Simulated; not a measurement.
# Calculated 33S NMR of the central transition for GeS2 at a changed volume

Cell: a structure deposited in the COD, relaxed with PBE at fixed cell and then changed (volume scaled by 0.98, ions relaxed).

```cif
data_structure
_symmetry_space_group_name_H-M 'P 1'
_symmetry_Int_Tables_number 1
_cell_length_a 11.6063
_cell_length_b 6.7188
_cell_length_c 12.5153
_cell_angle_alpha 66.497
_cell_angle_beta 32.064
_cell_angle_gamma 81.440
_cell_volume 437.80
loop_
_atom_site_label
_atom_site_type_symbol
_atom_site_fract_x
_atom_site_fract_y
_atom_site_fract_z
_atom_site_occupancy
Ge1 Ge 0.00696 0.00696 0.99304 1
Ge2 Ge 0.25696 0.25696 0.24304 1
Ge3 Ge 0.00378 0.96985 0.27494 1
Ge4 Ge 0.96985 0.00378 0.75142 1
Ge5 Ge 0.49858 0.97506 0.28015 1
Ge6 Ge 0.97506 0.49858 0.24622 1
S7 S 0.23746 0.18011 0.91399 1
S8 S 0.18011 0.23746 0.66844 1
S9 S 0.58156 0.33601 0.06989 1
S10 S 0.33601 0.58156 0.01254 1
S11 S 0.66047 0.02472 0.30391 1
S12 S 0.02472 0.66047 0.01089 1
S13 S 0.23911 0.94609 0.22528 1
S14 S 0.94609 0.23911 0.58953 1
S15 S 0.74983 0.61082 0.50628 1
S16 S 0.61082 0.74983 0.13308 1
S17 S 0.11692 0.74372 0.63918 1
S18 S 0.74372 0.11692 0.50017 1
```

Atom numbers follow the list; atoms alike are taken as one site, whose name carries the number of the first.

All values are calculated (DFT, PBE, plane waves and PAW, scalar-relativistic, 420 eV cutoff, Γ-centred 6×6×6 k-points, Fermi–Dirac smearing 0.02 eV), not measured.

33S has I = 3/2 and Q = -69.40 mb (Pyykkö 2018); at 35.2 T its Larmor frequency is ν₀ = 115.2 MHz. Only the quadrupole interaction is simulated: positions count from each site's isotropic chemical shift, and shift anisotropy, dipolar and J coupling are left out.

Q: What does the 33S spectrum (static powder) show for each site?

A: 

```json
{"site": "S7", "first shell": "2 Ge at 2.24–2.25 Å, angle 99°", "C_Q (MHz)": "31.5", "η": "0.39", "P_Q (MHz)": "32.3", "δ_QIS (ppm)": "-1972", "breadth (kHz)": "1520"}
{"site": "S11", "first shell": "2 Ge at 2.22–2.24 Å, angle 99°", "C_Q (MHz)": "33.9", "η": "0.40", "P_Q (MHz)": "34.8", "δ_QIS (ppm)": "-2287", "breadth (kHz)": "1769"}
{"site": "S15", "first shell": "2 Ge at 2.22–2.23 Å, angle 100°", "C_Q (MHz)": "32.2", "η": "0.34", "P_Q (MHz)": "32.8", "δ_QIS (ppm)": "-2026", "breadth (kHz)": "1528"}
```

δ_QIS = −(ν_Q²/30ν₀²)[I(I+1) − 3/4](1 + η²/3) × 10⁶ ppm with ν_Q = 3|C_Q|/[2I(2I−1)]; it falls as 1/B₀² in ppm, and the breadth as 1/B₀ in kHz.

At S7, S11 and S15 V_zz stands upright on the plane of its two bonds (within 3°) in each case.

The database positions were far from equilibrium, so the relaxed structure may not be the compound's real one.

Run time: the run behind this (18 atoms in its input) took 98 s of wall time on 4 threads of Intel Xeon Platinum 8488C (Sapphire Rapids), with a peak memory of 2.5 GiB. Launch command: `dft run input.yaml --threads 4 --pin off --max-ram 8192MiB --backend cpu --events-out ev --progress --plain --runs-dir out`. The host was shared with other jobs. The program was a development build.
